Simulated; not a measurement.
**Ag, diamond: geometry optimisation**

These are results of DFT, RPBE, plane waves (420 eV) with PAW, scalar-relativistic, not measurements. The PAW files were generated under PBE, with cores re-solved for the functional.

k-point mesh 10×10×10, Fermi-Dirac smearing 0.1 eV, no spin polarisation. Cell and atoms relax.

Starting structure:

```
Ag
1.0
     0.00000    2.84497    2.84497
     2.84497    0.00000    2.84497
     2.84497    2.84497    0.00000
Ag
2
Cartesian
  0.7112 0.7112 0.7112
  4.9787 4.9787 4.9787
```

Task: The pressure at the start is 20.0 GPa. By how much does the volume change?

Result: From 23.03 to 32.41 Å³ per atom, 40.8 %. The final cell has a = 6.377 Å.

Task: How much energy does the relaxation gain?

Result: 401.0 meV per atom.

Path of the relaxation (the plane waves are chosen anew near the end, which can shift the energy a little):

```tsv
step	E − E(final) (meV/atom)	V (Å³/atom)	P (GPa)	max force (eV/Å)
0	401.00	23.027	19.99	0.000
1	113.97	26.561	7.74	0.000
2	26.40	29.405	2.67	0.000
3	13.80	32.745	-1.18	0.000
4	9.32	31.643	-0.02	0.000
5	1.46	31.643	0.59	0.000
6	0.31	32.188	0.19	0.000
7	0.21	32.414	0.04	0.000
8	0.00	32.414	0.03	0.000
```

Time and hardware: the RPBE relaxation behind this (2 atoms in its input) took 10 s (wall time) on 2 threads (processor not recorded). The program was a development build.
